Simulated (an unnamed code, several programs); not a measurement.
ZnHgTe2 as one 4-atom ordering (P-4m2) on the zincblende lattice, relaxed with PBE in the unnamed code (plane waves, PAW): the symmetry is P-4m2 (No. 115, tetragonal); a = 4.526 Å, c = 6.440 Å in the conventional setting, 32.98 Å³ an atom. Around Zn lie 4 Te at 2.70 Å; around Te lie 2 Zn at 2.70 Å and 2 Hg at 2.86 Å; around Hg lie 4 Te at 2.86 Å. The cell was then scaled with its shape and fractional coordinates held, which makes it stiffer than a relaxed compression. Values at 0 K without nuclear motion; spin polarisation is off, and the phase may be a hypothetical one.

```tsv
V (Å³/atom)	E (meV/atom)
31.005	15.76
32.984	0.00
33.973	3.30
34.963	12.56
```

Q: Pass a cubic E = c₀ + c₁u + c₂u² + c₃u³, with u = V − 33.231 Å³, through these points.

A: c₀ = 0.21, c₁ = +1.701, c₂ = 3.472, c₃ = -0.1938 (meV and Å³).

Q: Where is the minimum, and what bulk modulus follows?

A: dE/du = 0 at u = -0.240, so V₀ = 32.99 Å³. B = V₀ d²E/dV² = 32.99 × (2c₂ + 6c₃u) = 32.99 × 7.223 = 238 meV/Å³, and 1 meV/Å³ is 0.16022 GPa: 38 GPa. A third-order Birch-Murnaghan fit to all five points gives 32.98 Å³ and 38 GPa.

Q: Predict the energy and the pressure at the withheld volume, 31.994 Å³.

A: With u = -1.237: E ≈ 3.79 meV and P = −dE/dV ≈ +1.25 GPa. The run gives 3.71 meV and, from its stress, +1.23 GPa.

Time and hardware: 5 of the runs behind this (PBE single point; inputs of 4 atoms) needed 5.4 to 6.3 s of wall time each (median 5.9 s), on 2 threads of Arm Neoverse V2. Launch command: `dft run input.yaml --threads 2 --pin off --max-ram 2764MiB --backend cpu --events-out ev --progress --plain --runs-dir out`. The hosts were shared with other jobs. The unnamed code was a development build.
